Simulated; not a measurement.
ZrSnO4 on the sites of monoclinic HfO2 (relaxed group Pc) at its r2SCAN geometry, run in a PAW code at 2 levels of theory. Values at 0 K without nuclear motion; no magnetic order is allowed, and the phase may be a hypothetical one.

The PBE+SOC input:
```yaml
crystal:
  lattice:
    - [5.1561780157, 0.0, 0.2013246572]
    - [0.0, 5.0272360424, 0.0]
    - [-0.6806962194, 0.0, 5.4457213709]
  atoms:
    - { symbol: Zr, position: [0.277375733, 0.2261198667, 0.7129986697] }
    - { symbol: Sn, position: [0.7511903467, 0.7379971257, 0.8150432982] }
    - { symbol: Sn, position: [0.7511903467, 0.2620028743, 0.3150432982] }
    - { symbol: Zr, position: [0.277375733, 0.7738801333, 0.2129986697] }
    - { symbol: O, position: [0.4244135719, 0.5478178824, 0.9034695061] }
    - { symbol: O, position: [0.5556411935, 0.9687025991, 0.5451707589] }
    - { symbol: O, position: [0.5556411935, 0.0312974009, 0.0451707589] }
    - { symbol: O, position: [0.4244135719, 0.4521821176, 0.4034695061] }
    - { symbol: O, position: [0.0651559714, 0.0323157195, 0.3970436595] }
    - { symbol: O, position: [0.9262231836, 0.5489671434, 0.1262741074] }
    - { symbol: O, position: [0.9262231836, 0.4510328566, 0.6262741074] }
    - { symbol: O, position: [0.0651559714, 0.9676842805, 0.8970436595] }
kpoints:
  mp_grid: { grid: [6, 6, 6] }
  band_path:
    path:
      - [0.0, 0.0, 0.0]
      - [0.0, 0.5, 0.0]
      - [0.0, 0.5, 0.5]
      - [0.0, 0.0, 0.5]
      - [-0.5, 0.0, 0.5]
      - [-0.5, 0.5, 0.5]
      - [-0.5, 0.5, 0.0]
      - [-0.5, 0.0, 0.0]
    npoints: 1
hamiltonian:
  xc: pbe
scf:
  occupations: { method: fixed }
  n_extra_bands: 14
magnetization:
  noncollinear: true
  spin_orbit: true
output:
  forces: true
  stress: true
  eigenvalues: true
```

Main results, then, where recorded, the levels near the gap in eV from the Fermi energy (columns number the bands from 0), one row a point of the path (Γ, Z, D, B, A, E, C₂, Y₂):
```
Crystal: 12 atoms, lattice volume = 141.849 Å³
Symmetry: 2 space group operations + 2 with time reversal
Magnetic group: BNS 7.25 (UNI 32)
```
```
Basis set: ecut = 420 eV, 2787 PW (Γ)
Bands: 114, of which v1, the nominal top of the filled ones, is band 100 counted from 1 (99 counted from 0)
k-points: 80 of 216 (time reversal used)
Free energy (F): -24971.445172 eV
Fermi energy:    9.943321 eV
--- Forces (eV/Å), atoms counted from 1 ---
  atom   1  Zr      0.02960      0.01443      0.04342
  atom   2  Sn    -0.02360    -0.01119    -0.10955
  atom   3  Sn    -0.02360      0.01119    -0.10955
  atom   4  Zr      0.02960    -0.01443      0.04342
  atom   5  O     -0.23052    -0.10813      0.05689
  atom   6  O     -0.17534      0.01750    -0.11069
  atom   7  O     -0.17534    -0.01750    -0.11069
  atom   8  O     -0.23052      0.10813      0.05689
  atom   9  O       0.17937    -0.14860      0.07773
  atom  10  O       0.22047      0.08221      0.04221
  atom  11  O       0.22047    -0.08221      0.04221
  atom  12  O       0.17937      0.14860      0.07773
--- Stress (GPa, compression-positive) ---
        5.995363       0.000000       0.159927
        0.000000       5.682076       0.000000
        0.159927       0.000000       5.518215
  P = ⅓ Tr σ = 5.7319 GPa (57.319 kbar)
```

PBE+SOC gives an indirect gap of 3.15 eV, from Y₂ to Γ; the least direct gap is 3.24 eV at Γ.

Problem. In the first input these blocks are replaced (the band path and keys that only write files left aside):
```yaml
kpoints:
  mp_grid: { grid: [4, 4, 4] }
hamiltonian:
  xc: hse06
scf:
  occupations: { method: fixed }
  n_extra_bands: 7
```
(magnetization left out)
What comes out?

Solution.
```
Basis set: ecut = 420 eV, 2787 PW (Γ)
Bands: 57, of which v1, the nominal top of the filled ones, is band 50 counted from 1 (49 counted from 0)
k-points: 30 of 64 (time reversal used)
Exchange kernel: α = 0.2500, screened, ω = 0.2079 Å⁻¹, Wigner–Seitz truncation, v(0) = 1045.8779 eV·Å³, q-mesh 4×4×4
hybrid outer 1: dexx = +6.475e-2 eV, tail = 2.35e-4 eV
hybrid outer 2: dexx = +5.984e-6 eV, tail = 1.55e-7 eV, Δε = 2.20e-3 eV, ΔF = 3.79e-3 eV/Å
hybrid outer 3: dexx = +5.328e-9 eV, tail = 4.01e-9 eV, Δε = 8.91e-5 eV, ΔF = 1.45e-4 eV/Å
Free energy (F): -24977.343935 eV
Fermi energy:    8.776563 eV
--- Forces (eV/Å), atoms counted from 1 ---
  atom   1  Zr    -0.08236    -0.01670    -0.10132
  atom   2  Sn      0.05309    -0.04190      0.01299
  atom   3  Sn      0.05309      0.04190      0.01299
  atom   4  Zr    -0.08236      0.01670    -0.10132
  atom   5  O       0.03360    -0.01322    -0.02046
  atom   6  O     -0.04971      0.01938      0.08888
  atom   7  O     -0.04971    -0.01938      0.08888
  atom   8  O       0.03360      0.01322    -0.02046
  atom   9  O       0.05352      0.02542    -0.00694
  atom  10  O     -0.00815      0.01630      0.02683
  atom  11  O     -0.00815    -0.01630      0.02683
  atom  12  O       0.05352    -0.02542    -0.00694
--- Stress (GPa, compression-positive) ---
       -2.107138       0.000000      -0.152654
        0.000000      -2.130115       0.000000
       -0.152654       0.000000      -1.856371
  P = ⅓ Tr σ = -2.0312 GPa (-20.312 kbar)
```
```tsv
band_47	band_48	band_49	band_50	band_51	band_52
-0.336	-0.152	-0.102	4.793	6.425	6.764
-0.343	-0.287	-0.220	5.429	5.963	6.582
-0.820	-0.462	-0.462	6.268	6.268	6.861
-0.692	-0.309	-0.309	5.995	5.995	6.974
-0.791	-0.363	-0.363	6.116	6.116	6.466
-0.839	-0.554	-0.554	6.282	6.282	6.884
-0.467	-0.453	-0.279	5.805	6.256	6.283
-0.297	-0.286	0.000	5.764	6.171	6.527
```
The HSE06 gap is indirect, 4.79 eV (Y₂ to Γ), below the direct gap of 4.90 eV at Γ. The mean pressure at these positions is -2.0 GPa, compression counted positive. (The program warns that its thresholds are loose for a hybrid's stress.)

Small level splittings and stresses of the hybrids carry the error of their coarser meshes.

Totals of different functionals, or with and without spin-orbit coupling, can't be compared.

Only the levels marked +SOC include spin-orbit coupling.

Time and hardware: 5 timed runs behind this (inputs of 12 atoms) took 6.5 s to 1.7 min of wall time each (median 21 s), on one NVIDIA H100 GPU, with 2 threads of AMD EPYC 7R13 (Zen 3). For example: PBE band structure, 6.5 s; r2SCAN relaxation, 21 s; PBE relaxation, 39 s; HSE06 single point, 1.7 min. This isn't a like-for-like benchmark. The hosts were shared with other jobs. The program was a development build.
